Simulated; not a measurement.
# Al2InAs3: the band gap up the ladder of functionals

One table from this session's results is given with a row withheld; the runs are named, their logs left out.

Program: an electronic-structure code. PAW datasets, plane waves. The cell comes from a prototype generator: it can be a known phase or a hypothetical one. Spin polarisation is off.

### The structure to begin with

The cell was relaxed beforehand with r2SCAN.

Space group P3m1 (No. 156), trigonal; a = 4.113 Å, c = 10.091 Å in the conventional setting, 24.64 Å³ an atom. Near Al stand 4 As at 2.44–2.50 Å; near Al stand 4 As at 2.46–2.50 Å; near In stand 4 As at 2.58–2.64 Å; near As stand 4 Al at 2.46–2.50 Å; near As stand 3 Al at 2.50 Å and 1 In at 2.64 Å.

Structure file:

Space group P3m1 (No. 156). a = 4.113 Å, b = 4.113 Å, c = 10.091 Å, α = 90.00°, β = 90.00°, γ = 120.00°
```csv
atom,site,symmetry,x,y,z
Al,1a,3m.,0.0000,0.0000,0.9935
Al,1c,3m.,0.6667,0.3333,0.6726
In,1b,3m.,0.3333,0.6667,0.3352
As,1c,3m.,0.6667,0.3333,0.9167
As,1b,3m.,0.3333,0.6667,0.5966
As,1a,3m.,0.0000,0.0000,0.2354
```

Set-up of the first run:

input.yaml reads:

```yaml
crystal:
  lattice:
    - [4.1133977664, 0.0, 0.0]
    - [-2.0566988832, 3.5623069616, 0.0]
    - [0.0, 0.0, 10.0908548357]
  atoms:
    - { symbol: Al, position: [0.0, 0.0, -0.0065240788] }
    - { symbol: Al, position: [0.6666666667, 0.3333333333, 0.6726063176] }
    - { symbol: In, position: [0.3333333333, 0.6666666667, 0.335183635] }
    - { symbol: As, position: [0.6666666667, 0.3333333333, 0.9167211397] }
    - { symbol: As, position: [0.3333333333, 0.6666666667, 0.5966478968] }
    - { symbol: As, position: [0.0, 0.0, 0.2353650899] }
kpoints:
  mp_grid: { grid: [12, 12, 4] }
  band_path:
    path:
      - [[0.0, 0.0, 0.0], [0.5, 1.076000068714e-17, 1.769533329643e-18], [0.3333333333333, 0.3333333333333, 1.179688886429e-18], [0.0, 0.0, 0.0], [1.407476063443e-35, -4.711240168772e-36, 0.5], [0.5, 1.068647680728e-17, 0.5], [0.3333333333333, 0.3333333333333, 0.5], [1.407476063443e-35, -4.711240168772e-36, 0.5]]
      - [[0.5, 1.068647680728e-17, 0.5], [0.5, 1.076000068714e-17, 1.769533329643e-18]]
      - [[0.3333333333333, 0.3333333333333, 0.5], [0.3333333333333, 0.3333333333333, 1.179688886429e-18]]
    npoints: 10
hamiltonian:
  xc: pbe
scf:
  occupations: { method: fermi_dirac, width: 0.02 }
  n_extra_bands: 5
output:
  forces: true
  stress: true
  eigenvalues: true
```

Launch:

```
dft run input.yaml --threads 4 --pin off --max-ram 6451MiB --backend cpu --events-out ev --progress --plain --runs-dir out
```

Steps of the session up to this table: Band structure with PBE; Single point with r2SCAN; HSE06; PBE+SOC; Single point with PBE0.

One of the session's tables, all rows but one given; the rest of the session is left out.

```
  level  gap (eV)
    PBE      0.84
 r2SCAN         ?
  HSE06      1.64
PBE+SOC      0.73
   PBE0      2.25
```

Q: Estimate the row for r2SCAN from the others.

**Answer.** gap (eV): 1.38. In the column «gap (eV)» it lies between PBE (0.84) and HSE06 (1.64).

Meshes: PBE 12×12×4, r2SCAN 12×12×4, HSE06 6×6×2, PBE+SOC 12×12×4, PBE0 6×6×2

In words: The gap runs from 0.73 eV (PBE+SOC) to 2.25 eV (PBE0). Against HSE06, PBE is short by 0.80 eV, at 51 % of it, and r2SCAN 84 %. PBE0 lies 0.60 eV above HSE06, which differs from it by screening the long-range exchange.

To keep in mind: Warnings in the runs' records: stress scf threshold loose, stress exchange threshold loose.

Run times: 5 timed runs behind this (inputs of 6 atoms) took 4.8 to 64 s of wall time each (median 21 s), on 4 threads of AMD EPYC 9B45 (Zen 5). Among them: PBE band structure, 4.8 s; r2SCAN single point, 6.4 s; HSE06 single point, 61 s; PBE0 single point, 64 s. This isn't a like-for-like benchmark. The hosts were shared, and the program was a development build.
